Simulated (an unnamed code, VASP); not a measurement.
**One calculation of C, two programs**

```
C
1.0
    -2.17318    2.17318    1.18551
     2.17318   -2.17318    1.18551
     2.17318    2.17318   -1.18551
C
2
Direct
  0.00000 0.00000 0.00000
  0.75000 0.25000 0.50000
```

Alike in both runs: task relaxation of cell and atoms; functional PBEsol; k mesh 8 × 8 × 8; occupations gaussian, width 0.1 eV; no spin polarisation.

|  | VASP | unnamed code |
| --- | --- | --- |
| version | VASP 6.6.1 | unnamed code |
| potentials or method | VASP PAW PBE potentials, release 64 (C) | scalar-relativistic, plane waves, PAW |
| plane-wave cutoff (eV) | 600 | 420 |
| valence electrons in the cell | 8 | 8 |

VASP gave:

```
gap on the k mesh at the Fermi level, each at its own relaxed structure (eV) : 3.64
relaxed volume (Å³/atom)                                                     : 5.58
relaxed cell length with the largest relative difference (Å)                 : 2.502
energy change over the relaxation (meV/atom)                                 : -4544
```

What did the unnamed code give for the same quantities?

gap on the k mesh at the Fermi level, each at its own relaxed structure (eV): 4.03; relaxed volume (Å³/atom): 5.61; relaxed cell length with the largest relative difference (Å): 2.513; energy change over the relaxation (meV/atom): -4591.

One of these differences is far larger than is usual between the two programs; its cause wasn't traced.

Caveats: the volume moved by over 15 % (VASP); the PAW data sets were made with another functional, which shifts forces and pressure a little (VASP).
